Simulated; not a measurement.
Theory: DFT PBE, scalar-relativistic, plane waves, PAW. Cutoff 420 eV, Γ-centred meshes of about 0.25 Å⁻¹ or finer for metals and 0.3 Å⁻¹ for insulators (2π included), Gaussian smearing. Collinear spin where magnetic atoms keep a moment.

These are static total energies at zero pressure.

Two relaxed structures of CoSb₂O₄:

A. (ferromagnetic moments up to 0.9 μB)

```
Co Sb O
1.0
    -2.75722    2.75722    3.14468
     2.75722   -2.75722    3.14468
     2.75722    2.75722   -3.14468
Co Sb O
1 2 4
Direct
  0.00000 0.00000 0.00000
  0.75000 0.25000 0.50000
  0.25000 0.75000 0.50000
  0.23572 0.23572 0.47144
  0.23572 0.76428 0.00000
  0.76428 0.76428 0.52856
  0.76428 0.23572 0.00000
```

B. (ferromagnetic moments up to 1.1 μB)

```
Co Sb O
1.0
     6.44378    0.00000    0.00000
     0.00000    6.44378    0.00000
     0.00000    0.00000    3.94972
Co Sb O
1 2 4
Direct
  0.50000 0.50000 0.93131
  0.50000 0.00000 0.60877
  0.00000 0.50000 0.60877
  0.21712 0.50000 0.94959
  0.78288 0.50000 0.94959
  0.50000 0.21712 0.94959
  0.50000 0.78288 0.94959
```

Question: Which is lower in energy, and by how much?

Answer: A is lower, by 10 meV/atom. A has space group I4/mmm (No. 139), 13.7 Å³/atom and no gap on its mesh; B has space group P4mm (No. 99), 23.4 Å³/atom and no gap. Counting O atoms around Co and Sb (those within 1.25 times the shortest such distance or 1.15 times the sum of covalent radii; the shortest distance is added where it is long for a bond), A has Co 4, Sb 8 from 2.5 Å and B has Co 4, Sb 2. Both come from trial cells of a structure search, whose lowest cell (Fmmm, 15.5 Å³/atom) lies 104 meV/atom below the lower of the two.

For metals, differences of a few meV/atom aren't resolved. Weakly bound directions are ill-defined at this level, which has no dispersion term (P4mm), and this can change margins and order among such cells. These runs have no spin–orbit coupling, which can matter for Sb. No Hubbard U is applied to the open shell of Co. The magnetic state reached may not be the lowest. In such compounds a missing gap is often an artefact of a semilocal functional without U, since the open shell pins the Fermi level. Cells relaxed within their symmetry can be saddle points. Some structure types and database cells were kept out of the candidates from the start, so a known form may be missing.

Cost: 3 of the runs behind this (PBE cell relaxation; inputs of 7 atoms) took 3.3 to 10 min of wall time each, on one thread of Arm Neoverse V1. Launch command: `dft run input.yaml --threads 1 --pin off --max-ram 2560MiB --backend cpu --events-out ev --progress --plain --runs-dir out`. The hosts were shared, and the program was a development build.
